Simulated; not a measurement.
# The I–V curve of a Mg/GaN/HfC junction

Aim: the current through Mg/GaN/HfC at finite bias, with the potential solved under that bias. The lower electrode is Mg hcp(0001), the upper one HfC rock salt(111); the barrier is GaN wurtzite(0001) (whole bilayers). In the first transport cell, after relaxation, the nearest pair of electrode and barrier is Mg–N at 2.02 Å, along the normal, at the lower face and C–Ga at 2.01 Å, along the normal, at the upper one. All share a net of side 3.19 Å, which strains the lower electrode by +0.0 %, the upper one by -3.0 % and the barrier by -0.9 %, against typed lattice constants near PBE's. The first steps treat the bulk electrodes alone.

Calculated with an electronic-structure code; PBE DFT, plane waves, PAW files, in the first sound run; inputs show where later runs differ.

Report form: the programs' logs are mostly left out.

## (1) Set-up

The structure is hexagonal, space group P6_3/mmc (No. 194). Conventional cell: a = 3.190 Å, b = 3.190 Å, c = 5.190 Å, α = 90.00°, β = 90.00°, γ = 120.00°. Mg has 12 Mg at 3.18 to 3.19 Å nearest.

## (2) The strained electrode, 2 atoms, electrode Mg hcp(0001)

The electrode is held to the junction's net and relaxed along the normal; its spacing is used for the ideal lead layers.

Contents of input.yaml:

```yaml
crystal:
  lattice:
    - [3.19, 0.0, 0.0]
    - [-1.595, 2.7626210381, 0.0]
    - [0.0, 0.0, 5.19]
  atoms:
    - { symbol: Mg, position: [0.0, 0.0, 0.0] }
    - { symbol: Mg, position: [0.3333333333, 0.6666666667, 0.5] }
kpoints:
  mp_grid: { grid: [12, 12, 6] }
scf:
  occupations: { method: fermi_dirac, width: 0.1 }
  max_iter: 150
hamiltonian:
  xc: pbe
relax:
  f_tol: 0.01
  max_steps: 40
  cell: { fix: [a, b, angles] }
```

Launch:

```bash
$ dft run input.yaml --threads 4 --pin off --max-ram 16384MiB --backend cpu --events-out ev --progress --plain --runs-dir out
```

Wall time 2.4 s (4 threads of Arm Neoverse V1, shared host); peak memory 0.33 GiB; 7.1 s of CPU time.

The steps of the relaxation:

| step | energy less that of the first step (eV) | largest force component (eV/Å) | pressure (GPa) | volume (Å³) |
| --- | --- | --- | --- | --- |
| 1 | 0.0000 | 0.0000 | 0.16 | 45.74 |
| 2 | -0.0002 | 0.0000 | 0.27 | 45.60 |
| 3 | -0.0002 | 0.0000 | 0.30 | 45.56 |
| 4* | -0.0002 | 0.0000 | 0.30 | 45.56 |

Relaxation steps marked * repeat the geometry before them on a plane-wave basis chosen anew for their cell, so energy and pressure can jump there.

Forces are held to the 24 operations that the run works with; a distortion that breaks them can't arise in this run.

| conventional cell, symmetrised | before | after | change |
| --- | --- | --- | --- |
| a (Å) | 3.190 | 3.190 | +0.0 % |
| b (Å) | 3.190 | 3.190 | +0.0 % |
| c (Å) | 5.190 | 5.170 | -0.4 % |
| volume (Å³/atom) | 22.87 | 22.78 | -0.4 % |

The relaxed structure:

```xyz
2
Lattice="3.1900 0.0000 0.0000 -1.5950 2.7626 0.0000 0.0000 0.0000 5.1695" Properties=species:S:1:pos:R:3 pbc="T T T"
Mg    0.0000    0.0000    0.0000
Mg    0.0000    1.8417    2.5848
```

This step gave:

- free energy: -3847.6221 eV
- Fermi energy: 5.688 eV
- pressure: 0.3018 GPa

## (3) Layer spacing of the electrode, 6 atoms, electrode HfC rock salt(111)

System of this step: HfC. It takes space group R-3m (No. 166, trigonal). Conventional cell: a = 3.190 Å, b = 3.190 Å, c = 8.222 Å, α = 90.00°, β = 90.00°, γ = 120.00°. Nearest to Hf lie 6 C at 2.30 Å. Nearest to C lie 6 Hf at 2.30 Å. Farther neighbours are not listed.

input.yaml, the sections that differ from step 2:

```yaml
crystal:
  lattice:
    - [3.19, 0.0, 0.0]
    - [-1.595, 2.7626210381, 0.0]
    - [0.0, 0.0, 8.2221510382]
  atoms:
    - { symbol: Hf, position: [0.0, 0.0, 0.0] }
    - { symbol: C, position: [0.3333333333, 0.6666666667, 0.1666666667] }
    - { symbol: Hf, position: [0.6666666667, 0.3333333333, 0.3333333333] }
    - { symbol: C, position: [0.0, 0.0, 0.5] }
    - { symbol: Hf, position: [0.3333333333, 0.6666666667, 0.6666666667] }
    - { symbol: C, position: [0.6666666667, 0.3333333333, 0.8333333333] }
kpoints:
  mp_grid: { grid: [12, 12, 4] }
# scf, hamiltonian, relax: as in step 2
```

Run time: 14 s. Hardware: 4 threads; peak memory 0.55 GiB; 54 s of CPU time.

Step by step:

| step | energy less that of the first step (eV) | largest force component (eV/Å) | pressure (GPa) | volume (Å³) |
| --- | --- | --- | --- | --- |
| 1 | 0.0000 | 0.0000 | 10.35 | 72.46 |
| 2 | 0.0011 | 0.0000 | 13.50 | 71.65 |
| 3 | -0.0032 | 0.0000 | 11.64 | 72.12 |
| 4* | -0.0026 | 0.0000 | 11.63 | 72.12 |

Relaxation steps marked * repeat the geometry before them on a plane-wave basis chosen anew for their cell, so energy and pressure can jump there. Relaxation step 2 was tried and not accepted.

Forces are held to the 36 operations that the run works with; a distortion that breaks them can't arise in this run.

| conventional cell, symmetrised | before | after | change |
| --- | --- | --- | --- |
| a (Å) | 3.190 | 3.190 | +0.0 % |
| b (Å) | 3.190 | 3.190 | +0.0 % |
| c (Å) | 8.222 | 8.184 | -0.5 % |
| volume (Å³/atom) | 12.08 | 12.02 | -0.5 % |

Final coordinates:

```xyz
6
Lattice="3.1900 0.0000 0.0000 -1.5950 2.7626 0.0000 0.0000 0.0000 8.1841" Properties=species:S:1:pos:R:3 pbc="T T T"
Hf    0.0000    0.0000    0.0000
C     0.0000    1.8417    1.3640
Hf    1.5950    0.9209    2.7280
C     0.0000    0.0000    4.0920
Hf    0.0000    1.8417    5.4561
C     1.5950    0.9209    6.8201
```

This step gave:

```yaml
free_energy: -47922.2033 eV
fermi_energy: 21.14 eV
pressure: 11.63 GPa
```

## (4) Relaxing the interfaces

System of this step: Mg/GaN/HfC. The cell holds 16 atoms: 4 Mg, 4 N, 4 Ga, 2 C and 2 Hf. Cell: a = 3.190 Å, b = 3.190 Å, c = 40.656 Å, α = 90.0°, β = 90.0°, γ = 120.0°. Vacuum lies along c.

Tunnelling depends exponentially on distance, so the interfaces are relaxed first. A short slab in vacuum serves: only the barrier and the layers next to it are taken over, and later cells can add or drop layers in the barrier's middle. The dipole correction removes the field that unlike faces would set up across the vacuum.

Contents of input.yaml:

```yaml
crystal:
  lattice:
    - [3.19, 0.0, 0.0]
    - [-1.595, 2.7626210381, 0.0]
    - [0.0, 0.0, 40.65605978]
  atoms:
    - { symbol: Mg, position: [0.33333333, 0.66666667, 0.1967726347] }
    - { symbol: Mg, position: [0.0, 0.0, 0.2606007581] }
    - { symbol: Mg, position: [0.33333333, 0.66666667, 0.3244288815] }
    - { symbol: Mg, position: [0.0, 0.0, 0.3882570049] }
    - { symbol: "N", position: [0.0, 0.0, 0.441631582] }
    - { symbol: Ga, position: [0.33333333, 0.66666667, 0.4575879584] }
    - { symbol: "N", position: [0.33333333, 0.66666667, 0.5064949006] }
    - { symbol: Ga, position: [0.0, 0.0, 0.522451277] }
    - { symbol: "N", position: [0.0, 0.0, 0.5713582191] }
    - { symbol: Ga, position: [0.33333333, 0.66666667, 0.5873145955] }
    - { symbol: "N", position: [0.33333333, 0.66666667, 0.6362215377] }
    - { symbol: Ga, position: [0.0, 0.0, 0.6521779141] }
    - { symbol: C, position: [0.0, 0.0, 0.7021089701] }
    - { symbol: Hf, position: [0.33333333, 0.66666667, 0.7358151018] }
    - { symbol: C, position: [0.66666667, 0.33333333, 0.7695212336] }
    - { symbol: Hf, position: [0.0, 0.0, 0.8032273653] }
kpoints:
  mp_grid: { grid: [8, 8, 1] }
scf:
  occupations: { method: fermi_dirac, width: 0.1 }
  max_iter: 150
hamiltonian:
  xc: pbe
efield:
  axis: 3
  dipole_correction: true
relax:
  f_tol: 0.04
  max_steps: 60
output:
  forces: true
```

The job ended after 60 s (4 threads; peak memory 1.2 GiB).

The steps of the relaxation:

| step | energy less that of the first step (eV) | largest force component (eV/Å) |
| --- | --- | --- |
| 1 | 0.0000 | 0.9182 |
| 2 | -0.1678 | 1.6286 |
| 3 | -0.3670 | 1.8247 |
| 4 | -0.4453 | 0.9619 |
| 5 | -0.5138 | 0.3765 |
| 6 | -0.5279 | 0.0586 |
| 7 | -0.5284 | 0.0165 |

Forces are held to the 6 operations that the run works with; a distortion that breaks them can't arise in this run.

The atoms that moved most (Å):

| atom | dx | dy | dz | length |
| --- | --- | --- | --- | --- |
| Hf14 | 0.000 | 0.000 | -0.347 | 0.347 |
| Hf16 | 0.000 | 0.000 | -0.313 | 0.313 |
| Mg1 | 0.000 | 0.000 | 0.309 | 0.309 |
| Mg2 | 0.000 | 0.000 | 0.304 | 0.304 |
| Mg3 | 0.000 | 0.000 | 0.228 | 0.228 |
| Mg4 | 0.000 | 0.000 | 0.117 | 0.117 |
| C15 | 0.000 | 0.000 | -0.056 | 0.056 |
| N11 | 0.000 | 0.000 | -0.047 | 0.047 |

This step gave:

```
free energy  : -56310.2710 eV
Fermi energy : 5.376 eV
```

The largest force component on a free atom ends at 0.016 eV/Å. At one or more of this run's solves the program warned of density in the dipole ramp over its bound, where dipole, forces and levels can be off.

## (5) The voltage sweep

This step: PBE DFT, plane waves, PAW files; current against voltage, self-consistent between two reservoirs.

System of this step: Mg/GaN/HfC. The cell holds 35 atoms: 11 Mg, 4 N, 4 Ga, 8 C and 8 Hf. Its edges and angles: a = 3.190 Å, b = 3.190 Å, c = 72.510 Å, α = 90.0°, β = 90.0°, γ = 120.0°. Regions: left electrode, 11 atoms (11 Mg); barrier, 8 atoms (4 N and 4 Ga); right electrode, 16 atoms (8 C and 8 Hf). Vacuum lies along c.

Under bias the potential drop changes the barrier, so density and potential are solved anew at each voltage between two reservoirs. The leads must hold the reservoirs as well as the screening charge.

Contents of input.yaml:

```yaml
crystal:
  lattice:
    - [3.19, 0.0, 0.0]
    - [-1.595, 2.7626210381, 0.0]
    - [0.0, 0.0, 72.5097224624]
  atoms:
    - { symbol: Mg, position: [0.0, 0.0, 0.096538778] }
    - { symbol: Mg, position: [0.33333333, 0.66666667, 0.1321860041] }
    - { symbol: Mg, position: [0.0, 0.0, 0.1678332302] }
    - { symbol: Mg, position: [0.33333333, 0.66666667, 0.2034804562] }
    - { symbol: Mg, position: [0.0, 0.0, 0.2391276823] }
    - { symbol: Mg, position: [0.33333333, 0.66666667, 0.2747749084] }
    - { symbol: Mg, position: [0.0, 0.0, 0.3104221345] }
    - { symbol: Mg, position: [0.33333333, 0.66666667, 0.3460693605] }
    - { symbol: Mg, position: [0.0, 0.0, 0.3817165866] }
    - { symbol: Mg, position: [0.33333333, 0.66666667, 0.4173638127] }
    - { symbol: Mg, position: [0.0, 0.0, 0.4516196549] }
    - { symbol: "N", position: [0.0, 0.0, 0.4794169195] }
    - { symbol: Ga, position: [0.33333333, 0.66666667, 0.4886530936] }
    - { symbol: "N", position: [0.33333333, 0.66666667, 0.5158147412] }
    - { symbol: Ga, position: [0.0, 0.0, 0.5249796106] }
    - { symbol: "N", position: [0.0, 0.0, 0.5520677877] }
    - { symbol: Ga, position: [0.33333333, 0.66666667, 0.5613356923] }
    - { symbol: "N", position: [0.33333333, 0.66666667, 0.5883886137] }
    - { symbol: Ga, position: [0.0, 0.0, 0.5979517223] }
    - { symbol: C, position: [0.0, 0.0, 0.6257063045] }
    - { symbol: Hf, position: [0.33333333, 0.66666667, 0.6401002646] }
    - { symbol: C, position: [0.66666667, 0.33333333, 0.6589117615] }
    - { symbol: Hf, position: [0.0, 0.0, 0.6777232585] }
    - { symbol: C, position: [0.33333333, 0.66666667, 0.6965347555] }
    - { symbol: Hf, position: [0.66666667, 0.33333333, 0.7153462524] }
    - { symbol: C, position: [0.0, 0.0, 0.7341577494] }
    - { symbol: Hf, position: [0.33333333, 0.66666667, 0.7529692463] }
    - { symbol: C, position: [0.66666667, 0.33333333, 0.7717807433] }
    - { symbol: Hf, position: [0.0, 0.0, 0.7905922402] }
    - { symbol: C, position: [0.33333333, 0.66666667, 0.8094037372] }
    - { symbol: Hf, position: [0.66666667, 0.33333333, 0.8282152342] }
    - { symbol: C, position: [0.0, 0.0, 0.8470267311] }
    - { symbol: Hf, position: [0.33333333, 0.66666667, 0.8658382281] }
    - { symbol: C, position: [0.66666667, 0.33333333, 0.884649725] }
    - { symbol: Hf, position: [0.0, 0.0, 0.903461222] }
kpoints:
  mp_grid: { grid: [12, 12, 1] }
scf:
  occupations: { method: fermi_dirac, width: 0.1 }
  max_iter: 150
hamiltonian:
  xc: pbe
output:
  current_voltage:
    bias: [0.5, 0.8, -0.5, -0.8]
    kmesh: [18, 18]
    leads: [[4, 6], [26, 28]]
    electrode_ends: [10, 19]
  write_potential: true
  write_density: true
  volumetric_format: npy
  elf: true
```

It took 41 min on 4 threads; peak memory 6.4 GiB; 2.5 h of CPU time.

Numbers from this step:

```yaml
free_energy: -165620.7964 eV
fermi_energy: 9.361 eV
conductance_at_zero_bias: 1.77e12 S/m²
```

Checks by voltage:

| bias (V) | current density (ampere/m²) | current on every other mesh point (ampere) | drop across the junction (V) | electrons moved | electrons in bound states | misfit, lower lead (eV) | misfit, upper lead (eV) | iterations |
| --- | --- | --- | --- | --- | --- | --- | --- | --- |
| -0.8 | -2.77e12 | -2.83e-7 | -0.7924 | -0.003314 | 4.53e-4 | 0.01358 | 0.04226 | 8 |
| -0.5 | -1.35e12 | -1.57e-7 | -0.4956 | -0.002317 | 2.74e-4 | 0.01151 | 0.04164 | 10 |
| 0 | 0 | 0 | 0 | 0 | 0 | 0.01396 | 0.0405 | 8 |
| 0.5 | 7.05e11 | 6.63e-8 | 0.4942 | 0.004245 | 4.60e-4 | 0.01454 | 0.03562 | 10 |
| 0.8 | 8.93e11 | 1.04e-7 | 0.7902 | 0.00873 | 0.004084 | 0.01508 | 0.03231 | 9 |

Cell area 8.813 Å^2. The current through one cell by bias:

| bias (V) | current through one cell (nA) |
| --- | --- |
| -0.800 | -244 |
| -0.500 | -119 |
| 0.000 | 0 |
| 0.500 | 62.1 |
| 0.800 | 78.7 |

Bias 0 V. Table of transmission and channels, zone mean by energy, zero at the mean Fermi level:

| energy (eV) | transmission | channels, left | channels, right |
| --- | --- | --- | --- |
| -0.259 | 0.00410 | 0.892 | 0.370 |
| -0.233 | 0.00380 | 0.910 | 0.370 |
| -0.207 | 0.00355 | 0.910 | 0.333 |
| -0.181 | 0.00339 | 0.948 | 0.343 |
| -0.155 | 0.00320 | 0.855 | 0.324 |
| -0.129 | 0.00302 | 0.855 | 0.324 |
| -0.103 | 0.00260 | 0.892 | 0.306 |
| -0.078 | 0.00272 | 0.818 | 0.324 |
| -0.052 | 0.00254 | 0.818 | 0.306 |
| -0.026 | 0.00225 | 0.818 | 0.287 |
| 0.000 | 0.00182 | 0.855 | 0.269 |
| 0.026 | 0.00177 | 0.929 | 0.306 |
| 0.052 | 0.00165 | 0.910 | 0.306 |
| 0.078 | 0.00159 | 0.873 | 0.287 |
| 0.103 | 0.00273 | 0.873 | 0.324 |
| 0.129 | 0.00152 | 0.873 | 0.352 |
| 0.155 | 0.00159 | 0.948 | 0.389 |
| 0.181 | 0.00154 | 0.948 | 0.389 |
| 0.207 | 0.00138 | 0.960 | 0.389 |
| 0.233 | 0.00134 | 0.917 | 0.389 |
| 0.259 | 0.00131 | 0.954 | 0.407 |

Bias 0.8 V. The transmission and channels, zone mean by energy, zero at the mean Fermi level:

| energy (eV) | transmission | channels, left | channels, right |
| --- | --- | --- | --- |
| -0.672 | 0.00124 | 1.00 | 0.389 |
| -0.620 | 0.00211 | 1.04 | 0.370 |
| -0.543 | 0.00321 | 0.929 | 0.324 |
| -0.517 | 0.00327 | 0.892 | 0.324 |
| -0.491 | 0.00292 | 0.892 | 0.306 |
| -0.465 | 0.00322 | 0.929 | 0.306 |
| -0.414 | 0.00265 | 0.892 | 0.287 |
| -0.362 | 0.00256 | 0.910 | 0.306 |
| -0.284 | 0.00206 | 0.910 | 0.361 |
| -0.233 | 0.00192 | 0.781 | 0.389 |
| -0.155 | 0.00170 | 0.762 | 0.389 |
| -0.103 | 0.00159 | 0.818 | 0.389 |
| -0.026 | 0.00141 | 0.836 | 0.463 |
| 0.000 | 0.00133 | 0.762 | 0.463 |
| 0.026 | 0.00120 | 0.799 | 0.537 |
| 0.103 | 5.3e-4 | 0.873 | 0.519 |
| 0.155 | 3.8e-4 | 0.910 | 0.537 |
| 0.233 | 3.8e-4 | 0.929 | 0.537 |
| 0.284 | 3.8e-4 | 0.929 | 0.537 |
| 0.362 | 3.8e-4 | 0.818 | 0.574 |
| 0.414 | 4.3e-4 | 0.855 | 0.648 |
| 0.491 | 2.7e-4 | 0.873 | 0.722 |
| 0.543 | 3.2e-4 | 0.948 | 0.722 |
| 0.620 | 3.4e-4 | 0.917 | 0.722 |
| 0.672 | 4.7e-4 | 0.954 | 0.778 |

Bias -0.8 V. The transmission and channels, zone mean by energy, zero at the mean Fermi level:

| energy (eV) | transmission | channels, left | channels, right |
| --- | --- | --- | --- |
| -0.672 | 0.0408 | 0.873 | 0.981 |
| -0.620 | 0.0308 | 0.910 | 0.907 |
| -0.569 | 0.0258 | 0.948 | 0.796 |
| -0.543 | 0.0277 | 0.855 | 0.796 |
| -0.491 | 0.0345 | 0.892 | 0.796 |
| -0.439 | 0.0177 | 0.818 | 0.778 |
| -0.388 | 0.0104 | 0.855 | 0.722 |
| -0.336 | 0.00796 | 0.873 | 0.685 |
| -0.310 | 0.00702 | 0.873 | 0.667 |
| -0.259 | 0.00567 | 0.873 | 0.593 |
| -0.207 | 0.00480 | 0.948 | 0.556 |
| -0.155 | 0.00419 | 0.917 | 0.537 |
| -0.103 | 0.00371 | 0.954 | 0.5 |
| -0.078 | 0.00353 | 0.972 | 0.5 |
| -0.026 | 0.00321 | 0.991 | 0.463 |
| 0.000 | 0.00333 | 0.954 | 0.407 |
| 0.026 | 0.00300 | 0.954 | 0.407 |
| 0.078 | 0.00255 | 0.991 | 0.389 |
| 0.103 | 0.00238 | 1.21 | 0.389 |
| 0.155 | 0.00226 | 1.12 | 0.370 |
| 0.207 | 0.00206 | 1.21 | 0.343 |
| 0.259 | 0.00187 | 1.31 | 0.324 |
| 0.310 | 0.00174 | 1.19 | 0.324 |
| 0.336 | 0.00165 | 1.23 | 0.306 |
| 0.388 | 0.00127 | 1.31 | 0.269 |
| 0.439 | 0.00142 | 1.31 | 0.306 |
| 0.491 | 0.00148 | 1.27 | 0.324 |
| 0.543 | 0.00393 | 1.27 | 0.389 |
| 0.569 | 0.00151 | 1.27 | 0.389 |
| 0.620 | 0.00108 | 1.21 | 0.389 |
| 0.672 | 0.00105 | 1.27 | 0.407 |

Hartree potential energy less that at 0 V, planar mean against z:

| z (Å) | 0.5 V (eV) | 0.8 V (eV) | -0.5 V (eV) | -0.8 V (eV) |
| --- | --- | --- | --- | --- |
| 0.0 | -0.0207 | -0.027 | 0.0232 | 0.0442 |
| 2.5 | 0.107 | 0.178 | -0.104 | -0.159 |
| 5.0 | 0.224 | 0.365 | -0.221 | -0.348 |
| 7.5 | 0.241 | 0.391 | -0.233 | -0.370 |
| 10.0 | 0.241 | 0.392 | -0.231 | -0.367 |
| 12.5 | 0.241 | 0.392 | -0.232 | -0.369 |
| 15.0 | 0.241 | 0.392 | -0.236 | -0.374 |
| 17.5 | 0.241 | 0.391 | -0.231 | -0.367 |
| 20.0 | 0.241 | 0.391 | -0.226 | -0.359 |
| 22.5 | 0.241 | 0.392 | -0.231 | -0.367 |
| 25.0 | 0.242 | 0.393 | -0.233 | -0.369 |
| 27.5 | 0.243 | 0.395 | -0.233 | -0.370 |
| 30.0 | 0.246 | 0.400 | -0.235 | -0.373 |
| 32.5 | 0.246 | 0.400 | -0.234 | -0.371 |
| 35.0 | 0.103 | 0.111 | -0.152 | -0.252 |
| 37.5 | -0.0273 | -0.0946 | -0.0487 | -0.0994 |
| 40.0 | -0.133 | -0.240 | 0.0686 | 0.0812 |
| 42.5 | -0.212 | -0.346 | 0.184 | 0.271 |
| 45.0 | -0.258 | -0.407 | 0.265 | 0.426 |
| 47.5 | -0.259 | -0.408 | 0.268 | 0.431 |
| 50.0 | -0.258 | -0.406 | 0.267 | 0.430 |
| 52.5 | -0.254 | -0.401 | 0.266 | 0.428 |
| 55.0 | -0.250 | -0.394 | 0.265 | 0.426 |
| 57.5 | -0.254 | -0.400 | 0.266 | 0.428 |
| 60.0 | -0.257 | -0.406 | 0.266 | 0.429 |
| 62.5 | -0.258 | -0.408 | 0.266 | 0.429 |
| 65.0 | -0.258 | -0.407 | 0.267 | 0.430 |
| 67.5 | -0.255 | -0.403 | 0.261 | 0.421 |
| 70.0 | -0.148 | -0.231 | 0.152 | 0.248 |

Valence density in the ca plane at fractional y = 1.000, with atoms of Mg and N and Ga and C and Hf within 0.2 Å of it. It is the smooth field of the valence electrons, not physical close to the nuclei.

Values in e/Å³, 5 rows by 16 columns, each cell a mean:
```
 0  7  2  2  1  0  3  6  1  1  0  0  9  6  0  0
 0  0  0  0  0  0  0  0  0  0  0  0  1  1  0  0
 0  0  0  0  0  0  0  0  0  0  1  0  0  0  0  1
 0  1  0  1  0  0  0  1  0  1  0  0  2  1  0  0
 0 14  4  2  1  0  5 12  1  1  0  0 14  9  0  0
```
Columns run along c (16.0 Å, from fractional 0.50 to 0.72 of the cell), rows up along a (3.2 Å). Atoms in or near the plane, at fractional coordinates: Ga at (0.52, 0.00), N at (0.55, 0.00), Ga at (0.60, 0.00), C at (0.63, 0.00), Hf at (0.68, 0.00).

ELF in the ca plane at fractional y = 1.000, with atoms of Mg and N and Ga and C and Hf within 0.2 Å of it. It is the smooth field of the valence electrons, not physical close to the nuclei.

Values, 5 rows by 16 columns, each cell a mean:
```
0.10 0.53 0.67 0.36 0.14 0.11 0.35 0.63 0.61 0.19 0.29 0.78 0.30 0.22 0.47 0.61
0.28 0.25 0.47 0.20 0.35 0.36 0.22 0.50 0.24 0.29 0.43 0.24 0.44 0.30 0.19 0.52
0.39 0.08 0.20 0.19 0.47 0.51 0.11 0.18 0.21 0.35 0.63 0.21 0.63 0.35 0.22 0.22
0.22 0.36 0.64 0.24 0.26 0.26 0.29 0.66 0.34 0.25 0.33 0.41 0.34 0.27 0.23 0.67
0.08 0.55 0.52 0.38 0.13 0.09 0.35 0.50 0.66 0.19 0.32 0.82 0.32 0.21 0.56 0.45
```
Columns run along c (16.0 Å, from fractional 0.52 to 0.74 of the cell), rows up along a (3.2 Å). Atoms in or near the plane, at fractional coordinates: Ga at (0.52, 0.00), N at (0.55, 0.00), Ga at (0.60, 0.00), C at (0.63, 0.00), Hf at (0.68, 0.00), C at (0.73, 0.00).

Electrostatic potential energy in the ca plane at fractional y = 1.000, with atoms of Mg and N and Ga and C and Hf within 0.2 Å of it. With pseudopotentials it is smooth inside the atoms' cores, unlike the true potential.

Ten even steps from '0' (-53 eV) to '9' (12 eV), each cell a mean:
```
61037999999998510388512799997666687215999986
86678999999999866799978999998766799878999998
99899999889999998999999899999999999999899999
99999999888999999999998789999999999998889999
99999999888999999999998889999999999998899999
88889999999999888899999999999877899999999999
73258999999998732689745899998666688547999997
40027999999998400278301699997666686103999986
```
Columns run along c (16.0 Å, from fractional 0.37 to 0.59 of the cell; values clipped at the 3rd and 97th percentile), rows up along a (3.2 Å). Atoms in or near the plane, at fractional coordinates: Mg at (0.38, 0.00), Mg at (0.45, 0.00), N at (0.48, 0.00), Ga at (0.52, 0.00), N at (0.55, 0.00).

All 5 points reached self-consistency. On every other mesh point the currents change by up to 32 %. The leads' potential repeats within 42 meV, on the large side, so longer leads could move the currents.

(Continued in part 2 of 2.)

[Logs are printed without paths, hosts, clocks, repeated set-up lines and the standing remarks that a program may print on its own settings, such as how far it seeks lower states.]

[Hosts, paths, dates, database ids (printed as entryN), source tags and the programs' standing remarks are cut or masked in the printed files.]
